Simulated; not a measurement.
**Be₅Pt: from a trial structure to a relaxed crystal**

Theory: DFT PBE, scalar-relativistic, plane waves, PAW. Cutoff 420 eV, Γ-centred k mesh, Gaussian smearing, no spin polarisation in the final step.

The start puts Be₅Pt on the sites of a reported SrCu5 cell (P6/mmm, No. 191), with Pt in place of Sr, Be in place of Cu, at a guessed volume.

```
Be Pt
1.0
     4.35198    0.00000    0.00000
    -2.17599    3.76892    0.00000
     0.00000    0.00000    3.35684
Be Pt
5 1
Direct
  0.33333 0.66667 0.00000
  0.66667 0.33333 0.00000
  0.50000 0.00000 0.50000
  0.50000 0.50000 0.50000
  0.00000 0.50000 0.50000
  0.00000 0.00000 0.00000
```

Cell and atoms relax at zero pressure; the relaxation can't lower the symmetry of the start.

The zero of energy is the elements' standard structures at the same level; no fitted shifts are applied.

Q: Which crystal results?

A: It keeps P6/mmm (No. 191). The result has the CaCu5 structure. Conventional cell: a = 4.220 Å, c = 3.540 Å. Be on Wyckoff site c (2 atoms of the primitive cell) is coordinated by 6 Be at 2.15 Å, 3 Pt at 2.44 Å and 3 Be at 2.44 Å; Be on Wyckoff site g (3 atoms of the primitive cell) is coordinated by 8 Be at 2.11–2.15 Å and 4 Pt at 2.75 Å; Pt has 6 Be at 2.44 Å and 12 Be at 2.75 Å.

```cif
data_structure
_symmetry_space_group_name_H-M 'P6/mmm'
_symmetry_Int_Tables_number 191
_cell_length_a 4.2202
_cell_length_b 4.2202
_cell_length_c 3.5401
_cell_angle_alpha 90.000
_cell_angle_beta 90.000
_cell_angle_gamma 120.000
_cell_volume 54.60
loop_
_atom_site_label
_atom_site_type_symbol
_atom_site_symmetry_multiplicity
_atom_site_Wyckoff_symbol
_atom_site_fract_x
_atom_site_fract_y
_atom_site_fract_z
_atom_site_occupancy
Be1 Be 2 c 0.33333 0.66667 0.00000 1
Be2 Be 3 g 0.50000 0.00000 0.50000 1
Pt1 Pt 1 a 0.00000 0.00000 0.00000 1
```

Q: What are its volume, energy, density and gap?

A: The volume per atom is 9.10 Å³, the density is 7.30 g/cm³ and the energy over the elements is -0.30 eV/atom. The gap on the 12×12×12 mesh is 0 eV (a metal).

The final run used a 12×12×12 mesh on its 6-atom cell and 0.10 eV smearing. The k mesh leaves about 4 meV/atom of noise in metals. Spin–orbit coupling is left out. A structure relaxed within its symmetry needn't be a true minimum. The steps took roughly 50 core-seconds in all.

Cost: 2 runs of about 0.86 core-minutes in all, on Arm Neoverse V1 (shared hosts).